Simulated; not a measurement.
Computed with DFT PBE, scalar-relativistic, plane waves, PAW. All cells share a 420 eV cutoff and Γ-centred k meshes spaced at most about 0.3 Å⁻¹ (about 0.25 or finer for metals, 2π included). No spin polarisation.

Temperature and zero-point effects are left out.

Compare these two cells of TeW, each relaxed at this level.

A.

```yaml
crystal:
  lattice:
    - [3.90263, 0.00000, 0.00000]
    - [0.00000, 3.90263, 0.00000]
    - [0.00000, 0.00000, 7.50339]
  atoms:
    - { symbol: Te, position: [0.50000, 0.00000, 0.73830] }
    - { symbol: Te, position: [0.00000, 0.50000, 0.26170] }
    - { symbol: W, position: [0.50000, 0.50000, 0.00000] }
    - { symbol: W, position: [0.00000, 0.00000, 0.00000] }
```

B.

```yaml
crystal:
  lattice:
    - [4.41264, 0.00000, 0.00000]
    - [-2.20632, 3.82146, 0.00000]
    - [0.00000, 0.00000, 5.18657]
  atoms:
    - { symbol: Te, position: [0.33333, 0.66667, 0.25000] }
    - { symbol: Te, position: [0.66667, 0.33333, 0.75000] }
    - { symbol: W, position: [0.00000, 0.00000, 0.00000] }
    - { symbol: W, position: [0.00000, 0.00000, 0.50000] }
```

Question: Which is lower in energy, and by how much?

Answer: A is lower, by 0.39 eV/atom. A has space group P4/nmm (No. 129), 28.6 Å³/atom and no gap on its mesh; B has the nickel arsenide type, space group P6_3/mmc (No. 194), 21.9 Å³/atom and no gap. Counting Te atoms around W (those within 1.25 times the shortest such distance or 1.15 times the sum of covalent radii, 1.27 where that leaves under three), A has W 4 and B has W 6. Even the lower one lies +0.27 eV/atom against the reference forms of the elements (uncorrected), so neither is stable at this level. In A, Te has 4 W at 2.77 Å; around W lie 4 W at 2.76 Å and 4 Te at 2.77 Å. In B, around Te lie 6 W at 2.86 Å; around W lie 2 W at 2.59 Å and 6 Te at 2.86 Å. Both come from invented guesses. The lowest form computed isn't among them: it has space group P6_3/m (No. 176), 30.1 Å³/atom and lies 0.31 eV/atom below the best shown.

No dispersion correction is applied, so the spacing and binding between layers, chains or molecules are poorly described (P4/nmm), and this can change margins and order among such cells. These runs have no spin–orbit coupling, which can matter for Te and W. Cells relaxed within their symmetry can be saddle points. Some structure types and database cells were kept out of the candidates from the start, so a known form may be missing.
